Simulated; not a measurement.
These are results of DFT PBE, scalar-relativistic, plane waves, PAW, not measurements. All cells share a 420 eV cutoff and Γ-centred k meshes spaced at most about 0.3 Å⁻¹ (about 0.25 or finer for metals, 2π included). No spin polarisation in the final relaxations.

These are static total energies at zero pressure. All come from trial cells, and lower structures may exist.

Question: Order these relaxed structures of HfBiH2 by energy, lowest first, with the energy over the lowest of them.
1.

Space group Pmmm (No. 47). a = 3.297 Å, b = 3.303 Å, c = 5.886 Å, α = 90.00°, β = 90.00°, γ = 90.00°
```
atom  site  symmetry       x       y       z
  Hf    1a       mmm  0.0000  0.0000  0.0000
  Bi    1h       mmm  0.5000  0.5000  0.5000
   H    2s       mm2  0.5000  0.0000  0.1789
```

2.

Space group P4/mmm (No. 123). a = 3.012 Å, b = 3.012 Å, c = 6.501 Å, α = 90.00°, β = 90.00°, γ = 90.00°
```
atom  site  symmetry       x       y       z
  Hf    1b     4/mmm  0.0000  0.0000  0.5000
  Bi    1a     4/mmm  0.0000  0.0000  0.0000
   H    2h       4mm  0.5000  0.5000  0.3594
```

3.

Space group P6_3/mmc (No. 194). a = 3.467 Å, b = 3.467 Å, c = 10.777 Å, α = 90.00°, β = 90.00°, γ = 120.00°
| atom | site | symmetry | x | y | z |
| --- | --- | --- | --- | --- | --- |
| Hf | 2a | -3m. | 0.0000 | 0.0000 | 0.5000 |
| Bi | 2d | -6m2 | 0.6667 | 0.3333 | 0.2500 |
| H | 4f | 3m. | 0.3333 | 0.6667 | 0.4645 |

4.

Space group P-6m2 (No. 187). a = 3.276 Å, b = 3.276 Å, c = 6.287 Å, α = 90.00°, β = 90.00°, γ = 120.00°
```tsv
atom	site	symmetry	x	y	z
Hf	1a	-6m2	0.0000	0.0000	0.0000
Bi	1d	-6m2	0.3333	0.6667	0.5000
H	2i	3m.	0.6667	0.3333	0.1505
```

Answer: 3 (0 meV/atom), 4 (194 meV/atom), 2 (303 meV/atom), 1 (398 meV/atom). Forms: 3 P6_3/mmc; 4 P-6m2; 2 P4/mmm; 1 Pmmm. Counting H atoms around Bi and Hf (those within 1.25 times the shortest such distance or 1.15 times the sum of covalent radii; the shortest distance is added where it is long for a bond): cell 3 has Hf 6, Bi 8 from 3.1 Å; cell 4 has Hf 6, Bi 6 from 2.9 Å; cell 2 has Hf 8, Bi 8 from 3.2 Å; cell 1 has Hf 4, Bi 4.

Spin–orbit coupling, which can matter for Bi and Hf, is left out. With hydrogen, zero-point motion can shift such differences by 10 meV/atom or more. A magnetic state wasn't ruled out in cells without spin, among them P-6m2, P4/mmm, Pmmm. Cells relaxed within their symmetry can be saddle points. Some structure types and database cells were kept out of the candidates from the start, so a known form may be missing.

Run times: 4 of the runs behind this (PBE cell relaxation; inputs of 4 to 8 atoms) needed 1.8 to 4.6 min of wall time each, on one thread of Arm Neoverse V1. Launch command: `dft run input.yaml --threads 1 --pin off --max-ram 2560MiB --backend cpu --events-out ev --progress --plain --runs-dir out`. The hosts were shared, and the program was a development build.
